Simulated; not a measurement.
## Relaxing copper (bcc)

Method: DFT, revPBE, plane waves (420 eV) with PAW, scalar-relativistic. (PAW data from PBE, frozen cores regenerated.)

k-point mesh 15×15×15, Fermi-Dirac smearing 0.1 eV, no spin polarisation. Cell and atoms relax.

Starting structure:

```
Cu
1.0
    -1.43460    1.43460    1.43460
     1.43460   -1.43460    1.43460
     1.43460    1.43460   -1.43460
Cu
1
Cartesian
  0.0000 0.0000 0.0000
```

Problem. What cell does the relaxation end in?

Solution. Im-3m with a = 2.910 Å; 12.32 Å³ per atom against 11.81 at the start (4.3 %).

Problem. How much energy does the relaxation gain?

Solution. 9.0 meV per atom.

Time and hardware: the revPBE relaxation behind this took 3.1 s of wall time on 2 threads (processor not recorded). The program was a development build.
